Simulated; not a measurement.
Is this TbYAl₄ stable against decomposition?

All numbers below come from an electronic-structure code, DFT PBE, scalar-relativistic, plane waves, PAW, and for the lanthanide a 4f-in-core norm-conserving potential. The cells use cutoffs of 420 to 690 eV and Γ-centred k meshes spaced at most about 0.3 Å⁻¹ (about 0.25 or finer for metals, 2π included). No spin polarisation.

Energies over the elements count from the elements' standard structures at the same level, with no fitted energy shifts.

These are static total energies at zero pressure. The k mesh leaves some 4 meV/atom of noise in the energy of each metallic cell.

The competitors are the elements and 11 reference phases of this chemical system (from databases or known types, among them Tb2Al, TbAl, TbAl2, TbAl3, Y2Al, Y3Al, Y3Al2, Y5Al3), relaxed at the same level; other known phases may be missing.

The candidate was reached from: random cell.

```yaml
crystal:
  lattice:
    - [0.00000, 3.94016, 3.94016]
    - [3.94016, 0.00000, 3.94016]
    - [3.94016, 3.94016, 0.00000]
  atoms:
    - { symbol: Tb, position: [0.50000, 0.50000, 0.50000] }
    - { symbol: Y, position: [0.75000, 0.75000, 0.75000] }
    - { symbol: Al, position: [0.62487, 0.12504, 0.12504] }
    - { symbol: Al, position: [0.12504, 0.62487, 0.12504] }
    - { symbol: Al, position: [0.12504, 0.12504, 0.62487] }
    - { symbol: Al, position: [0.12504, 0.12504, 0.12504] }
```

Q: Where does it stand against these competitors?

A: Too close to call. Its formation energy is -0.525 eV/atom. The lowest competing mixture at this composition is this:

| phase | space group | source | share of atoms | ΔE_f (eV/atom) |
| --- | --- | --- | --- | --- |
| TbAl2 | Fd-3m (No. 227) | Materials Project | 0.5000 | -0.514 |
| YAl2 | Fd-3m (No. 227) | Materials Project | 0.5000 | -0.535 |

The mixture lies at -0.524 eV/atom, and the candidate lies level with it within the noise. The candidate matches no cell in the subsets of the Crystallography Open Database and the Materials Project at hand. Checks: no imaginary mode at Γ (other wave vectors untested).

The lanthanide is trivalent by construction, without f bands, f moments or other valences. The reference runs of the other elements, and any phases without the lanthanide, used 420 eV, which shifts energies against them by under 10 meV/atom. The lanthanide's reference is the lowest of its hcp, dhcp and fcc cells.
